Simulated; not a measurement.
**Equation of state of niobium, fcc**

Level of theory: DFT, PBE, plane waves (420 eV) with PAW, scalar-relativistic.

The cell is scaled uniformly from the relaxed one, with fractional coordinates and shape fixed. Energies are extrapolated to zero smearing, pressures are those at the given smearing. Magnetic state: spin not included.

```
V (Å³/atom)  E − E₀ (meV/atom)  P (GPa)
     16.541              160.5    25.91
     17.293               65.2    15.50
     18.045               14.3     6.90
     18.797                0.1    -0.22
     19.549               16.2    -6.12
     20.301               57.6   -11.02
     21.052              119.9   -15.05
```

(1) Fit a third-order Birch-Murnaghan equation.

Answers

(1) V₀ = 18.75 Å³/atom, B₀ = 163 GPa, B₀′ = 3.7.

Time and hardware: 7 timed runs behind this (PBE equation of state) took 1.6 to 3.5 s of wall time each (median 1.9 s), on one thread of Intel Xeon Platinum 8259CL (Skylake/Cascade Lake). The hosts were shared with other jobs. The program was a development build.
